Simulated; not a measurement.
BeBr2 in the CdCl2 structure, relaxed with r2SCAN+rVV10, was run under altered settings. All numbers are computed, without spin polarisation but where a row says otherwise.

```yaml
crystal:
  lattice:
    - [1.74279, 1.00620, 6.11286]
    - [-1.74279, 1.00620, 6.11286]
    - [0.00000, -2.01240, 6.11286]
  atoms:
    - { symbol: Be, position: [0.00000, 0.00000, 0.00000] }
    - { symbol: Br, position: [0.25883, 0.25883, 0.25883] }
    - { symbol: Br, position: [0.74117, 0.74117, 0.74117] }
```

The base run's other keys:
```yaml
kpoints:
  mp_grid: { grid: [4, 4, 4] }
hamiltonian:
  xc: hse06
scf:
  occupations: { method: fixed }
  n_extra_bands: 4
```

It takes 15 iterations with 1263 plane waves at 420 eV and 13 k points, and leaves a mean stress of +0.43 GPa. The gap over this mesh is 5.165 eV.

Outcomes, with energy and stress as changes against the base:
```csv
setting,outcome,ΔF (meV/atom),Δ mean stress (GPa),gap on the mesh (eV),iterations
"PBE hybrid, exx coeff 0.1, omega 0.5 1/Å",converged,–,+0.9,4.288,14
hamiltonian.xc: wpbeh,converged,–,+0.5,5.137,15
"PBE hybrid, exx coeff 0.35, omega 0.3 1/Å",converged,–,-0.3,5.294,15
"PBE hybrid, exx coeff 0.3, unscreened",converged,–,-0.2,6.264,15
scf.occupations: cold 0.05,converged,0.0,0.0,5.165,15
scf.mixing.ndim: 2,converged,0.0,0.0,5.165,17
```
A dash marks a value that wasn't obtained or can't be compared. Stress is positive in compression.

- PBE hybrid, exx coeff 0.1, omega 0.5 1/Å. That is 10 % exact exchange, screened with ω = 0.5 1/Å, against HSE06's 25 % screened at 0.208 1/Å. The mean stress moves by +0.9 GPa and the gap on the mesh by -0.876 eV (to 4.288). Totals of different functionals aren't comparable.
- hamiltonian.xc: wpbeh. The mean stress moves by +0.5 GPa and the gap on the mesh by -0.027 eV (to 5.137). It's another functional on the same cell, so totals aren't comparable.
- PBE hybrid, exx coeff 0.35, omega 0.3 1/Å. That is 35 % exact exchange, screened with ω = 0.3 1/Å, against HSE06's 25 % screened at 0.208 1/Å. The mean stress moves by -0.3 GPa and the gap on the mesh by +0.130 eV (to 5.294). Totals of different functionals aren't comparable.
- PBE hybrid, exx coeff 0.3, unscreened. That is 30 % exact exchange, at all ranges, against HSE06's 25 % screened at 0.208 1/Å. The mean stress moves by -0.2 GPa and the gap on the mesh by +1.099 eV (to 6.264). Totals of different functionals aren't comparable.

Within 1 meV an atom, 0.1 GPa and 0.005 eV of the base stay: scf.occupations: cold 0.05; scf.mixing.ndim: 2.

Spin-orbit coupling is left out.

The stress of a hybrid is loosely converged in these runs.

The meshes of the hybrids are coarse, so their gaps aren't converged to the digits shown.

Cost: 7 timed runs behind this (inputs of 3 atoms) took 25 to 58 s of wall time each (median 32 s), on 4 threads (processor not recorded). Among them: HSE06 single point, 58 s. Launch command: `dft run input.yaml --threads 4 --pin off --max-ram 3686MiB --backend cpu --events-out ev --progress --plain --runs-dir out`. The program was a development build.
